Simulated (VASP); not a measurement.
Runs of VASP 6.6.1 on Si8H. The cell holds a slab with vacuum, 9 atoms: a = 3.867 Å, b = 3.867 Å, c = 30.480 Å, α = 90.00°, β = 90.00°, γ = 120.00°. The cell was built by a generator and needn't be a form met in nature.

```tsv
task	level	cell	k mesh	smearing	mesh quality	gap on the mesh (eV)	largest force (eV/Å)	work function (eV)
work function	PBE+D3(BJ)	as given	10 × 10 × 1	methfessel-paxton 0.1 eV	not flagged	none	0.09	4.60
relaxation of the atoms	PBE	atoms relaxed	10 × 10 × 1	gaussian 0.05 eV	not flagged	none	-	-
work function	PBE	as given	15 × 15 × 1	methfessel-paxton 0.1 eV	not flagged	none	(a)	4.59
work function	PBE	as given	10 × 10 × 1	gaussian 0.05 eV	not flagged	none	-	4.60
work function	PBE	as given	3 × 3 × 1	methfessel-paxton 0.1 eV	coarse	none	0.19	4.60
```

Alike in all rows: potentials or basis VASP PAW PBE potentials, release 64 (Si, H); no spin polarisation; cutoff (eV) 520.

Problem. Estimate the missing entries.

Solution. (a) 0.01.

Caveats: some runs use coarse meshes.

A gap of «none» marks a metal or a gap under the smearing width.

Time and hardware: 5 timed runs behind this took 46 s to 11 min of wall time each (median 1.7 min), on 2 MPI ranks of Intel Xeon Platinum 8488C (Sapphire Rapids). Among them: PBE relaxation, 11 min. Launch command: `mpirun -np 2 vasp_std > vasp.out`. The hosts were shared with other jobs.
